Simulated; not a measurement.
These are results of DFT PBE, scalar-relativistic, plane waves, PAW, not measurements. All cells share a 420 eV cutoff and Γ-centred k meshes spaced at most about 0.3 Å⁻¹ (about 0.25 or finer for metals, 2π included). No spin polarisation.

Temperature and zero-point effects are left out.

Two forms of Cu2Os were relaxed alike.

A.

```xyz
3
Lattice="-1.2939 1.2939 5.7775 1.2939 -1.2939 5.7775 1.2939 1.2939 -5.7775" Properties=species:S:1:pos:R:3 pbc="T T T"
Cu    0.0000    0.0000    7.7397
Cu    0.0000    0.0000    3.8152
Os    0.0000    0.0000    0.0000
```

B.

```xyz
6
Lattice="2.6292 0.0000 0.0000 -1.3146 2.2770 0.0000 0.0000 0.0000 13.5752" Properties=species:S:1:pos:R:3 pbc="T T T"
Cu    0.0000    1.5180    4.5957
Cu    1.3146    0.7590    8.9795
Cu    1.3146    0.7590   11.3833
Cu    0.0000    1.5180    2.1919
Os    0.0000    0.0000    6.7876
Os    0.0000    0.0000    0.0000
```

Question: Which is lower in energy, and by how much?

Answer: A is lower, by 29 meV/atom. A has Cu and Os ordered on fcc sites, space group I4/mmm (No. 139), 12.9 Å³/atom and no gap on its mesh; B has space group P6_3/mmc (No. 194), 13.5 Å³/atom and no gap. Counting all near atoms (those within 1.25 times the shortest distance at each site), A has Cu 12, Os 12 and B has Cu 10, Os 12. The denser one is the lower, and pressure would at first widen the difference. Even the lower one lies +0.33 eV/atom against the reference forms of the elements (uncorrected), so neither is stable at this level. In A, Cu has 8 Cu at 2.59–2.60 Å and 4 Os at 2.68 Å; around Os lie 4 Os at 2.59 Å and 8 Cu at 2.68 Å. In B, Cu is surrounded by 1 Cu at 2.40 Å, 6 Cu at 2.63 Å and 3 Os at 2.67 Å; Os has 6 Os at 2.63 Å and 6 Cu at 2.67 Å. Both come from invented guesses. Shaken at random and relaxed again, B falls into a cell with space group R-3m (No. 166), 112 meV/atom lower and the lowest form computed, so it is a saddle point or a shallow minimum.

The k mesh leaves some 4 meV/atom of noise in the energy of each metallic cell. These runs have no spin–orbit coupling, which can matter for Os. Cells without such a test can be saddle points. Some types were kept out of the candidates beforehand, so the set may lack a known form.
